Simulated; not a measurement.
## Al7Cu and its competing phases

Method: DFT PBE, scalar-relativistic, plane waves, PAW. All cells share a 420 eV cutoff and Γ-centred k meshes spaced at most about 0.3 Å⁻¹ (about 0.25 or finer for metals, 2π included). No spin polarisation.

Formation energies are uncorrected and refer to the elements' standard structures at the same level.

These are static total energies at zero pressure.

The competitors are the elements and 6 reference phases of this chemical system (from databases or known types: Al2Cu, Al3Cu, Al3Cu2, Al4Cu9, AlCu, AlCu3), relaxed at the same level; other known phases may be missing.

The candidate was reached from: random cell.

```cif
data_structure
_symmetry_space_group_name_H-M 'Fm-3m'
_symmetry_Int_Tables_number 225
_cell_length_a 7.9595
_cell_length_b 7.9595
_cell_length_c 7.9595
_cell_angle_alpha 90.000
_cell_angle_beta 90.000
_cell_angle_gamma 90.000
_cell_volume 504.27
loop_
_atom_site_label
_atom_site_type_symbol
_atom_site_symmetry_multiplicity
_atom_site_Wyckoff_symbol
_atom_site_fract_x
_atom_site_fract_y
_atom_site_fract_z
_atom_site_occupancy
Al1 Al 24 d 0.00000 0.75000 0.75000 1
Al2 Al 4 a 0.00000 0.00000 0.00000 1
Cu1 Cu 4 b 0.50000 0.00000 0.00000 1
```

Problem. Into what would it decompose?

Solution. Its formation energy is -0.015 eV/atom. The lowest competing mixture at this composition is this:

```
phase      space group             source  share of atoms  ΔE_f (eV/atom)
   Al                -            element          0.6250           0.000
Al2Cu  Fm-3m (No. 225)  Materials Project          0.3750          -0.185
```

The mixture lies at -0.069 eV/atom, and the candidate lies 54 meV/atom above it. The candidate matches no cell in the subsets of the Crystallography Open Database and the Materials Project at hand. It is metastable at best. Whether it is a true minimum wasn't tested by phonons.
